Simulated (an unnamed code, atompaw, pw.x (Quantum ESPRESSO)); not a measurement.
antimony: does the PAW (atompaw) potential hold in the solid?

Sb (Z = 51), PAW, made with atompaw 4.2.0.5 (PBE, scalar-relativistic). Core [Kr], reference 4d10 5s2 5p3. Waves: 5s (bound): rc 2.20 bohr; 5s channel at 0.15 Ry: rc 2.15 bohr; 5p (bound): rc 2.20 bohr; 5p channel at 0.1 Ry: rc 2.20 bohr; 4d (bound): rc 2.20 bohr; 4d channel at 2 Ry: rc 2.20 bohr. Local part: bessel scheme, radius 2.10 bohr. Core correction: smooth core density matched at 2.15 bohr. Augmentation charge: besselshape compensation charge, radius 1.95 bohr; PAW radius 2.20 bohr; waves and projectors: custom rrkj gramschmidtortho.

Crystal test: fcc Sb in pw.x 7.5, no spin, 12³ k-points, Fermi–Dirac smearing 0.01 Ry, cutoffs 50/500 Ry. The lattice is a test structure that the element need not adopt, and mesh and smearing are coarse.

pw.x input:

```
&control
  calculation='scf', prefix='x', pseudo_dir='./', outdir='./tmp', tstress=.true., disk_io='none'
/
&system
  ibrav=0, nat=1, ntyp=1, ecutwfc=50, ecutrho=500, nbnd=15,
  occupations='smearing', smearing='fd', degauss=0.01
/
&electrons
  conv_thr=1e-09, mixing_beta=0.4, electron_maxstep=70
/
ATOMIC_SPECIES
Sb 1.0 Sb.UPF
CELL_PARAMETERS angstrom
  0.00000000 2.39849443 2.39849443
  2.39849443 0.00000000 2.39849443
  2.39849443 2.39849443 0.00000000
ATOMIC_POSITIONS crystal
Sb 0.0000 0.0000 0.0000
K_POINTS automatic
12 12 12 0 0 0
```

```bash
pw.x < Sb.scf.in > Sb.scf.out
```

How does the run end?

It converges; the pressure is 1.35 GPa against -0.00 GPa from all-electron LAPW. This is a poor potential for the solid. The log shows:

```
     number of Kohn-Sham states=           15
     kinetic-energy cutoff     =      50.0000  Ry
     charge density cutoff     =     500.0000  Ry
     scf convergence threshold =      1.0E-09
     Exchange-correlation= SLA PW PBX PBC
     number of k points=    72  Fermi-Dirac smearing, width (Ry)=  0.0100
     iteration #  1     ecut=    50.00 Ry     beta= 0.40
     total energy              =    -475.81656040 Ry
     estimated scf accuracy    <       0.00246986 Ry
     iteration #  2     ecut=    50.00 Ry     beta= 0.40
     total energy              =    -475.81660533 Ry
     estimated scf accuracy    <       0.00043077 Ry
     iteration #  3     ecut=    50.00 Ry     beta= 0.40
     total energy              =    -475.81667650 Ry
     estimated scf accuracy    <       0.00004666 Ry
     iteration #  4     ecut=    50.00 Ry     beta= 0.40
     total energy              =    -475.81668057 Ry
     estimated scf accuracy    <       0.00000041 Ry
     iteration #  5     ecut=    50.00 Ry     beta= 0.40
     total energy              =    -475.81668089 Ry
     estimated scf accuracy    <       0.00000017 Ry
     iteration #  6     ecut=    50.00 Ry     beta= 0.40
     total energy              =    -475.81668092 Ry
     estimated scf accuracy    <          7.0E-09 Ry
     iteration #  7     ecut=    50.00 Ry     beta= 0.40
     the Fermi energy is    11.8284 ev
!    total energy              =    -475.81668092 Ry
     estimated scf accuracy    <          1.2E-10 Ry
     smearing contrib. (-TS)   =      -0.00318280 Ry
     The total energy is F=E-TS. E is the sum of the following terms:
     one-electron contribution =     -65.66263461 Ry
     hartree contribution      =      40.45074202 Ry
     xc contribution           =     -18.12468123 Ry
     ewald contribution        =    -113.79972604 Ry
     one-center paw contrib.   =    -318.67719827 Ry
     convergence has been achieved in   7 iterations
          total   stress  (Ry/bohr**3)                   (kbar)     P=       13.48
     Message from routine punch:
     Nothing written, as per user request (disk_io='none')
```

Time and hardware: one of the runs behind this, made with atompaw, took 2.9 s (wall time) on one thread of AMD EPYC 9R45. The command was `atompaw < Sb.input > Sb.log`. The host was shared with other jobs, which can slow a run.
